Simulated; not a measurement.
All numbers below come from an electronic-structure code, DFT PBE, scalar-relativistic, plane waves, PAW. All cells share a 420 eV cutoff and Γ-centred k meshes spaced about 0.3 Å⁻¹ or finer (0.25 for metals, 2π included). No spin polarisation.

Temperature and zero-point effects are left out.

Two forms of Hf4Si were relaxed alike.

A.

Space group I4/m (No. 87). a = 6.961 Å, b = 6.961 Å, c = 4.206 Å, α = 90.00°, β = 90.00°, γ = 90.00°
```tsv
atom	site	symmetry	x	y	z
Hf	8h	m..	0.8890	0.3007	0.5000
Si	2a	4/m..	0.0000	0.0000	0.0000
```

B.

Space group I4/mmm (No. 139). a = 3.469 Å, b = 3.469 Å, c = 16.952 Å, α = 90.00°, β = 90.00°, γ = 90.00°
```
atom  site  symmetry       x       y       z
  Hf    4e       4mm  0.0000  0.0000  0.1910
  Hf    4e       4mm  0.5000  0.5000  0.0838
  Si    2a     4/mmm  0.0000  0.0000  0.0000
```

Question: Which form is favoured at zero pressure, and by what margin per atom?

Answer: B is lower, by 53 meV/atom. A has Hf and Si ordered on fcc sites, space group I4/m (No. 87), 20.4 Å³/atom and no gap on its mesh; B has space group I4/mmm (No. 139), 20.4 Å³/atom and no gap. Counting Hf atoms around Si (those within 1.25 times the shortest such distance or 1.15 times the sum of covalent radii, 1.27 where that leaves under three; a plus sign parts nearer from farther groups), A has Si 12 and B has Si 8+2. Both come from trial cells of a structure search, whose lowest cell (P4/nbm, 21.6 Å³/atom) lies 18 meV/atom below the lower of the two.

These runs have no spin–orbit coupling, which can matter for Hf. With atoms moved at random, A (by 25 meV/atom) fell into a lower structure. B had no clear such test and can be a saddle point. Some types were kept out of the candidates beforehand, so the set may lack a known form.

Timing: 3 of the runs behind this (PBE cell relaxation; inputs of 5 to 10 atoms) needed 63 s to 1.7 min of wall time each, on one thread of AMD EPYC 9R45 (Zen 5). Launch command: `dft run input.yaml --threads 1 --pin off --max-ram 2560MiB --backend cpu --events-out ev --progress --plain --runs-dir out`. The hosts were shared with other jobs. The program was a development build.
